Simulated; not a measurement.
4 guesses for RuPt3 and where they end

Method: DFT PBE, scalar-relativistic, plane waves, PAW. All cells share a 420 eV cutoff and Γ-centred k meshes spaced at most about 0.3 Å⁻¹ (about 0.25 or finer for metals, 2π included). Collinear spin in cells that started with moments and kept them past the coarse steps, no spin elsewhere.

Each guess was relaxed in cell and atoms at zero pressure, within the symmetry of its start. All energies are static (0 K, no zero-point motion). Coordination counts all near atoms (those within 1.25 times the shortest distance at each site; a plus sign parts nearer from farther groups).

```
guess    made from  start group  V start (Å³/atom)             end group  V end (Å³/atom)  coordination at the end  gap on mesh (eV)  largest moment (μB)  E over the lowest end (meV/atom)
    1    Cs3O type     P6_3/mcm               20.6              P6_3/mcm             15.8           Ru 8+6, Pt 8+2                 0                    -                               150
    2   Cr3Ga type        Pm-3n               14.5                     ?                ?                        ?                 ?                    ?                                 ?
    3  random cell        Im-3m               16.6                 Im-3m             17.8               Ru 6, Pt 6                 0                  1.4                               625
    4   CoRh3 type        Pm-3m               16.1  Pm-3m (Cu3Au (L1_2))             15.2             Ru 12, Pt 12                 0                  0.0                                 0
```

Guess 2 as it starts:

```cif
data_structure
_symmetry_space_group_name_H-M 'P 1'
_symmetry_Int_Tables_number 1
_cell_length_a 4.8758
_cell_length_b 4.8758
_cell_length_c 4.8758
_cell_angle_alpha 90.000
_cell_angle_beta 90.000
_cell_angle_gamma 90.000
_cell_volume 115.92
loop_
_atom_site_label
_atom_site_type_symbol
_atom_site_fract_x
_atom_site_fract_y
_atom_site_fract_z
_atom_site_occupancy
Ru1 Ru 0.00000 0.00000 0.00000 1
Ru2 Ru 0.50000 0.50000 0.50000 1
Pt1 Pt 0.25000 0.00000 0.50000 1
Pt2 Pt 0.50000 0.75000 0.00000 1
Pt3 Pt 0.75000 0.00000 0.50000 1
Pt4 Pt 0.50000 0.25000 0.00000 1
Pt5 Pt 0.00000 0.50000 0.75000 1
Pt6 Pt 0.00000 0.50000 0.25000 1
```

**Question.** Fill in the missing row: what does this guess relax into, and where does it rank?

**Answer.** It ends in the A15 type, space group Pm-3n (No. 223), with a = 5.025 Å, 15.9 Å³/atom and no gap, with moments up to 1.4 μB. It lies 234 meV/atom over the lowest end, above guess 1 and below guess 3. Counting all near atoms, this end has Ru 12, Pt 2+12 and the lowest (guess 4) has Ru 12, Pt 12.

```
Ru Pt
1.0
     5.02529    0.00000    0.00000
     0.00000    5.02529    0.00000
     0.00000    0.00000    5.02529
Ru Pt
2 6
Direct
  0.00000 0.00000 0.00000
  0.50000 0.50000 0.50000
  0.25000 0.00000 0.50000
  0.50000 0.75000 0.00000
  0.75000 0.00000 0.50000
  0.50000 0.25000 0.00000
  0.00000 0.50000 0.75000
  0.00000 0.50000 0.25000
```

Formation energies are uncorrected and refer to the elements' standard structures at the same level.

**Question.** Is the lowest end bound against the elements?

**Answer.** No: its formation energy is +0.07 eV/atom. The separate elements lie lower, so it is unstable against them.

Spin–orbit coupling, which can matter for Pt, is left out. The magnetic state reached may not be the lowest. Cells relaxed within their symmetry can be saddle points. A lower structure may well exist outside this small set. Some types were kept out of the candidates beforehand, so the set may lack a known form.

Timing: 4 of the runs behind this (PBE cell relaxation; inputs of 4 to 8 atoms) needed 62 s to 2.4 min of wall time each, on one thread of Intel Xeon 6975P-C (Granite Rapids). Launch command: `dft run input.yaml --threads 1 --pin off --max-ram 2560MiB --backend cpu --events-out ev --progress --plain --runs-dir out`. The hosts were shared, so the times are rough. The program was a development build.
